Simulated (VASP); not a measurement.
Write the native input for VASP 6.6.1 that does the following.

- Task: single point
- Functional: PBE
- Potentials or basis: VASP PAW PBE potentials, release 64 (Ca_sv, S)
- Cutoff: 520 eV
- k mesh: 6 × 6 × 4
- Occupations: fermi-dirac, width 0.02 eV
- Spin: no spin polarisation
- Dipole correction: no
- Further INCAR settings: ALGO = Normal; EDIFF = 1e-06; NBANDS = 24

The structure of CaS lies in POSCAR:

```
CaS
1.0
    5.0784951723      0.0000000000      0.0000000000
   -2.5392475862      4.3981058322      0.0000000000
    0.0000000000      0.0000000000      5.9695317196
Ca S
2 2
Direct
    0.3333333333      0.6666666667     -0.0625000000
    0.6666666667      0.3333333333      0.4375000000
    0.3333333333      0.6666666667      0.4375000000
    0.6666666667      0.3333333333      0.9375000000
```

The cell was built by a generator and needn't be a form met in nature.

The cell isn't the ideal one: hydrostatic strain +5.8%.

These files were run (other wordings do the same):

INCAR

```
SYSTEM = CaS
PREC     = Accurate       ! precision mode
ENCUT    = 520            ! plane-wave cutoff, eV
EDIFF    = 1E-6           ! SCF threshold, eV
ISMEAR   = -1             ! smearing method
SIGMA    = 0.02           ! smearing width, eV
LREAL    = .FALSE.        ! projectors in reciprocal space
LASPH    = .TRUE.         ! aspherical terms in the spheres
NELM     = 100            ! most SCF steps
ALGO     = Normal         ! electronic algorithm
ISIF     = 2              ! what is computed and relaxed
LWAVE    = .FALSE.        ! write WAVECAR
LCHARG   = .FALSE.        ! write CHGCAR
GGA      = PE             ! functional
NBANDS   = 24             ! bands
```

KPOINTS

```
Automatic mesh
0
G
  6 6 4
  0 0 0
```

Potentials or basis: VASP PAW PBE potentials, release 64 (Ca_sv, S).

The run is started by

```sh
$ cat potpaw_PBE.64/Ca_sv/POTCAR potpaw_PBE.64/S/POTCAR > POTCAR
$ mpirun -np 1 vasp_std > vasp.out
```

It gave:

* Pressure: -5.2 GPa
* Band gap on the k mesh: 2.72 eV, direct

Wall time 76 s on 1 thread of Intel(R) Xeon(R) Platinum 8488C (Sapphire Rapids) (shared host), peak memory 0.28 GiB.
